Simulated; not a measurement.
This HfSn₃Se₈ structure is the end of a relaxation. The cell was found from a structure generator's guess, not taken from experiment.

Level of theory: DFT PBE, scalar-relativistic, plane waves, PAW. Cutoff 420 eV, Γ-centred mesh, Gaussian smearing, no spin polarisation.

```xyz
12
Lattice="6.6792 -3.8559 0.0000 6.6792 3.8559 0.0000 -6.6703 0.0000 7.1102" Properties=species:S:1:pos:R:3 pbc="T T T"
Hf    0.0000    0.0000    0.0000
Sn    3.3396   -1.9280    0.0000
Sn    3.3396    1.9280    0.0000
Sn    6.6792    0.0000    0.0000
Se    5.5854   -1.9588    1.6000
Se    2.1929    0.0000    1.5972
Se    8.9049    0.0000    1.5837
Se    5.5854    1.9588    1.6000
Se    1.1026    1.9588    5.5102
Se    4.4951    0.0000    5.5130
Se   -2.2168    0.0000    5.5265
Se    1.1026   -1.9588    5.5102
```

The zero of energy is the elements' standard structures at the same level; no fitted shifts are applied. The references include grey tin.

Question: What space group does it have?

Answer: C2/m (No. 12), with Hf and Sn ordered on cadmium iodide sites. Conventional cell: a = 13.358 Å, b = 7.712 Å, c = 9.749 Å, β = 133.2°. Hf has 6 Se at 2.71 Å; around Sn on a site of symmetry -1 lie 6 Se at 2.73–2.76 Å; Sn on a site of symmetry 2/m is surrounded by 6 Se at 2.73–2.76 Å; around Se on a site of symmetry 1 lie 1 Hf at 2.71 Å and 2 Sn at 2.76 Å; 2 more sites not described.

Question: What is its formation energy per atom?

Answer: −0.549 eV/atom. It lies below the elements, which doesn't yet make it stable against other compounds or structures.

Question: Is it a metal?

Answer: No, the gap on the 6×6×6 mesh is 0.25 eV.

The last run used a 6×6×6 mesh for its 12-atom cell and Gaussian smearing of 0.01 eV. Weakly bound directions are ill-defined at this level, which has no dispersion term. Spin–orbit coupling, which can matter for Hf, is left out. Kohn–Sham gaps at this level usually fall short of measured ones. The reference form of Se is held partly by dispersion forces, which this level lacks. Small gaps are read on the mesh alone, and bands can cross between its points. A later test with randomly moved atoms came back to the same energy, though modes that don't fit the test's cell weren't probed.

Wall times with 12 atoms in the input, where recorded: PBE single point, 16 s; PBE cell relaxation (2 runs), 1.8 to 12 min each. They ran on 4 threads of Intel Xeon Platinum 8259CL (Skylake/Cascade Lake). Launch command: `dft run input.yaml --threads 4 --pin off --max-ram 8192MiB --backend cpu --events-out ev --progress --plain --runs-dir out`. Each time covers all that its run computed. The hosts were shared, so the times are rough. The program was a development build.
